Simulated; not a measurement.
A crystal relaxed with r2SCAN in a plane-wave code has space group R-3m:H (No. 166) and a = 2.977 Å, c = 15.946 Å.

```csv
atom,site,x,y,z
Xx,3a,0.0000,0.0000,0.0000
Ga,3b,0.6667,0.3333,0.8333
O,6c,0.3333,0.6667,0.8994
```

r2SCAN gives an indirect gap of 4.04 eV, from k = (0.120, 0.297, 0.297) to Γ; the least direct gap is 4.22 eV at Γ. PBE gives an indirect gap of 3.38 eV, from k = (0.100, 0.300, 0.300) to Γ; the least direct gap is 3.55 eV at Γ. Meshes: r2SCAN 10×10×10, PBE 10×10×10.

Q: Which element is Xx?
A. H
B. Na
C. K
D. Li

A: B. Xx is Na: NaGaO2 as one 4-atom ordering (R-3m) on the rocksalt lattice. Around Na lie 6 O at 2.35 Å; around Ga lie 6 O at 2.02 Å; around O lie 3 Ga at 2.02 Å and 3 Na at 2.35 Å.

Spin-unpolarised throughout. Whether this structure exists isn't addressed.

Where an edge lies off the special points, it is a point of the mesh or the k point where a search put PBE's edge or least direct gap, reused for the other functionals, whose own edges may lie a little apart.

Coordinates of k points refer to the reciprocal vectors of the primitive cell of the runs.

Timing: 5 timed runs behind this (inputs of 4 atoms) took 6.1 to 52 s of wall time each (median 15 s), on 2 threads of Arm Neoverse N1. Among them: PBE band structure, 6.5 s; r2SCAN single point, 15 s; r2SCAN relaxation, 33 s; PBE relaxation, 52 s. Each time covers all that its run computed. The hosts were shared with other jobs. The program was a development build.
